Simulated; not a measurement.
## Calculated electrostatic potentials at the O nuclei for VO2 at a changed volume

Cell: an entry of the Crystallography Open Database (COD), relaxed with PBE at fixed cell and then changed (volume scaled by 0.98, ions relaxed).

```
CELL_PARAMETERS angstrom
5.31297 0.00000 0.00000
0.00000 4.48668 0.00000
-2.27660 0.00000 4.82921
ATOMIC_POSITIONS crystal
V 0.24637 0.00627 0.23384
V 0.75363 0.50627 0.26616
V 0.75363 0.99373 0.76616
V 0.24637 0.49373 0.73384
O 0.10197 0.79522 0.89631
O 0.89803 0.29522 0.60369
O 0.89803 0.20478 0.10369
O 0.10197 0.70478 0.39631
O 0.40046 0.30228 0.09615
O 0.59954 0.80228 0.40385
O 0.59954 0.69772 0.90385
O 0.40046 0.19772 0.59615
```

Sites (sets of like atoms) are named by element and the number of their first atom in this list.

The numbers come from a DFT calculation (PBE, plane waves and PAW, scalar-relativistic, collinear spin, 420 eV cutoff, Γ-centred 8×8×8 k-points, Fermi–Dirac smearing 0.05 eV). Start moments as typed (μB): 1 on each V, none on the rest.

The potential at a nucleus is that of all electrons and the other nuclei. A higher potential binds the core electrons more strongly, so differences between sites of one element are the initial-state part of core-level shifts.

Task: Rank the O sites by the potential at the nucleus, lowest first, and give each against the lowest.
A. atom 9: 3 V at 1.87–1.95 Å
B. atom 5: 3 V at 1.89–1.93 Å

Result: A (0.00 V), B (0.17 V).

Semilocal functionals can leave a metal where correlation in the d or f shell opens a gap in the real compound, and that would change the values at and beside V. At this changed cell the PBE pressure is 9 GPa. All moments are parallel here, as the start or the cell imposes; many such compounds order antiparallel, where fields and spin densities carried over to other atoms largely cancel. The magnetic order is the one that the run reached from its start moments, not necessarily the measured one.

Cost: the run behind this (12 atoms in its input) took 2.2 min of wall time on 4 threads of AMD EPYC 7B13 (Zen 3), with a peak memory of 2.3 GiB. The command was `dft run input.yaml --threads 4 --pin off --max-ram 8192MiB --backend cpu --events-out ev --progress --plain --runs-dir out`. The host was shared with other jobs. The program was a development build.
